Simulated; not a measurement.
Input

```yaml
crystal:
  lattice:
    - [0.0, 2.5484876138, 2.5484876138]
    - [2.5484876138, 0.0, 2.5484876138]
    - [2.5484876138, 2.5484876138, 0.0]
  atoms:
    - { symbol: Ni, position: [0.125, 0.125, 0.125] }
    - { symbol: Ni, position: [0.875, 0.875, 0.875] }
hamiltonian:
  xc: pbe
  pseudopotentials:
    kind: paw_fr
    paw:
      Ni: "pseudopotentials/Ni.paw"
basis:
  ecutwfc: 420
  fft_grid_basis: typed
kpoints:
  mp_grid: { grid: [11, 11, 11], shift: [0, 0, 0] }
magnetization:
  noncollinear: true
  spin_orbit: true
scf:
  occupations: { method: fermi_dirac, width: 0.1 }
```

and its output:

```
Engine: dft, x86_64-unknown-linux-gnu
Pseudopotentials: kind: paw_fr
Pseudopotential: Ni, paw_fr, valence charge 18, recommended cutoff 420 eV (normal) 
Functional definition: PBE
  parameter kappa = 0.804
  parameter beta = 0.06672455060314922
  exchange = pbe_x(kappa = kappa, mu = beta*pi^2/3)
  correlation = pbe_c(beta = beta)
non-collinear run that drives no moment, with spin-orbit: no starting moment large enough to seed its density (crystal.atoms[].spin), no starting occupations that ask for one, no magnetisation constraint and no magnetic field, so the semilocal B_xc is pinned to zero
Crystal: 2 atoms, lattice volume = 33.104 Å³
Basis set: ecut = 420 eV, 645 PW (Γ)
Bands: 44, of which v1, the nominal top of the filled ones, is band 36 counted from 1 (35 counted from 0)
Symmetry: 48 space group operations + 48 with time reversal
Magnetic group: BNS 227.129 (UNI 1631), of the structure as read, at distance tolerance 3.2e-5 Å
k-points: 56 of 1331
Projection manifold: j_resolved (fully-relativistic pseudo-atomic orbitals)
Non-local potential: Ni, projectors of the file, l = 0: 3, l = 1: 4, l = 2: 6, l = 3: 2
PAW form: soft (Blöchl's): semilocal exchange-correlation on the pseudo side does not see the compensation charge
PAW one-centre angular grid: Ni, 590 points (default); XC on 64 Gauss nodes
Initial density: superposition of atomic densities (chi_scale 0.1, normalization cell)
Initial wavefunctions: pseudopotential atomic-orbital guess
Functional: x = pbe(κ = 0.804, μ = 0.2195149727645171), c = pbe(β = 0.06672455060314922)
SCF iter   1: F=—  HF=-11678.229159 eV  |F-HF|=—  |Δ(HF+E_count)|=         —  Δρ=1.37e-1  dr2=4.56e0  dr2_m=0.00e0 (ungated)  ethr=3.10e-3  |M|=0.00e0 ∫|m|=0.00e0 μB  |m|>n=0.0e0 m-floor=0.0e0 τ_xc=0.0e0  β_m=0.30  ⟨swp⟩=8.6  Hψ=6237  notcnv=0  defer=22
spin=Noncollinear: Kerker preconditioning applied to the charge; magnetization (m_x, m_y, m_z) channels mix plain (no charge-response kernel on spin).
SCF iter   2: F=—  HF=-11677.758819 eV  |F-HF|=—  |Δ(HF+E_count)|=   4.70e-1  Δρ=2.73e-2  dr2=2.99e-1  dr2_m=0.00e0 (ungated)  ethr=3.10e-3  |M|=0.00e0 ∫|m|=0.00e0 μB  |m|>n=0.0e0 m-floor=0.0e0 τ_xc=0.0e0  β_m=0.31  ⟨swp⟩=2.4  Hψ=2212  notcnv=0  defer=76
SCF iter   3: F=—  HF=-11677.683800 eV  |F-HF|=—  |Δ(HF+E_count)|=   7.50e-2  Δρ=2.63e-2  dr2=3.28e-1  dr2_m=0.00e0 (ungated)  ethr=8.30e-4  |M|=0.00e0 ∫|m|=0.00e0 μB  |m|>n=0.0e0 m-floor=0.0e0 τ_xc=0.0e0  β_m=0.49  ⟨swp⟩=2.8  Hψ=1881  notcnv=0  defer=74
SCF iter   4: F=—  HF=-11677.573650 eV  |F-HF|=—  |Δ(HF+E_count)|=   1.10e-1  Δρ=1.36e-2  dr2=3.19e-2  dr2_m=0.00e0 (ungated)  ethr=8.30e-4  |M|=0.00e0 ∫|m|=0.00e0 μB  |m|>n=0.0e0 m-floor=0.0e0 τ_xc=0.0e0  β_m=0.75  ⟨swp⟩=2.1  Hψ=1922  notcnv=0  defer=74
SCF iter   5: F=—  HF=-11677.580471 eV  |F-HF|=—  |Δ(HF+E_count)|=   6.82e-3  Δρ=2.55e-3  dr2=2.12e-3  dr2_m=0.00e0 (ungated)  ethr=8.87e-5  |M|=0.00e0 ∫|m|=0.00e0 μB  |m|>n=0.0e0 m-floor=0.0e0 τ_xc=0.0e0  β_m=0.87  ⟨swp⟩=2.1  Hψ=2106  notcnv=0  defer=66
SCF iter   6: F=—  HF=-11677.580718 eV  |F-HF|=—  |Δ(HF+E_count)|=   2.46e-4  Δρ=2.47e-3  dr2=1.36e-3  dr2_m=0.00e0 (ungated)  ethr=5.89e-6  |M|=0.00e0 ∫|m|=0.00e0 μB  |m|>n=0.0e0 m-floor=0.0e0 τ_xc=0.0e0  β_m=0.94  ⟨swp⟩=2.7  Hψ=2389  notcnv=0  defer=66
SCF iter   7: F=—  HF=-11677.580729 eV  |F-HF|=—  |Δ(HF+E_count)|=   1.11e-5  Δρ=2.77e-4  dr2=1.57e-5  dr2_m=0.00e0 (ungated)  ethr=3.79e-6  |M|=0.00e0 ∫|m|=0.00e0 μB  |m|>n=0.0e0 m-floor=0.0e0 τ_xc=0.0e0  β_m=0.97  ⟨swp⟩=2.3  Hψ=1657  notcnv=0  defer=66
SCF iter   8: F=—  HF=-11677.580758 eV  |F-HF|=—  |Δ(HF+E_count)|=   2.94e-5  Δρ=6.81e-5  dr2=8.71e-7  dr2_m=0.00e0 (ungated)  ethr=4.36e-8  |M|=0.00e0 ∫|m|=0.00e0 μB  |m|>n=0.0e0 m-floor=0.0e0 τ_xc=0.0e0  β_m=0.98  ⟨swp⟩=2.0  Hψ=1827  notcnv=0  defer=66
SCF iter   9: F=-11677.580759 eV  HF=-11677.580759 eV  |F-HF|=1.74e-8  |Δ(HF+E_count)|=   7.80e-7  Δρ=5.32e-6  dr2=4.16e-9  dr2_m=0.00e0 (ungated)  ethr=2.78e-10  |M|=0.00e0 ∫|m|=0.00e0 μB  |m|>n=0.0e0 m-floor=0.0e0 τ_xc=0.0e0  ⟨swp⟩=3.0  Hψ=3418  notcnv=0
SCF 1 converged in 9 iterations: F = -11677.580759 eV  dr2 = 4.16e-9
SCF converged after 9 iterations
Magnetization: |M| = 0.0000 μB,  M = (+0.0000, +0.0000, +0.0000) μB
Absolute magnetization: 0.0000 μB (∫|m|)
  site 0: m = (+0.0000, +0.0000, +0.0000) μB, |m| = 0.0000 μB  (R = 0.91 Å)
  site 1: m = (+0.0000, +0.0000, +0.0000) μB, |m| = 0.0000 μB  (R = 0.91 Å)
Free energy (F): -11677.580759 eV
Harris-Foulkes:  -11677.580759 eV  (|F-HF|=1.74e-8)
Internal energy: -11677.367690 eV  (E = F + TS)
E sigma→0 (E₀):  -11677.474224 eV
Entropy (-TS):   -0.213069 eV (-106.535 meV/atom)
Fermi energy:    10.304843 eV
--- Per-component energies (eV) ---
  E_band       = -841.038978
  E_kinetic    = 563.520132
  E_local      = -8905.616974  (includes V_loc(G=0)·N_el)
  E_nonlocal   = 1278.218133
  E_hartree    = 3749.095208
  E_xc         = -165.981937
  E_vxc        = -213.713627  (∫ρ·V_xc dr)
  E_paw        = -3265.830797  (= ΣΔE_a)
  E_vpaw       = -1061.638379  (= ΣTr[D̂ρ^β])
  E_aug_tail   = 0.001225  (compensation charges beyond the density's cutoff)
  E_ewald      = -4930.772679
  E_smearing   = -0.213069  (= −TS)
  E_closure    = 0.000000  (closes the sum)
  Σ components = -11677.580759   (vs F -11677.580759, Δ=0.00e0)
```

Command:

```sh
dft run input.yaml --threads 1 --pin off --max-ram 3584MiB --backend cpu --events-out ev --progress --plain --runs-dir out
```

On 1 thread of Intel(R) Xeon(R) Platinum 8259CL CPU @ 2.50GHz (Skylake/Cascade Lake) (shared host) this took about 16 s of wall time and 15 s of CPU time.
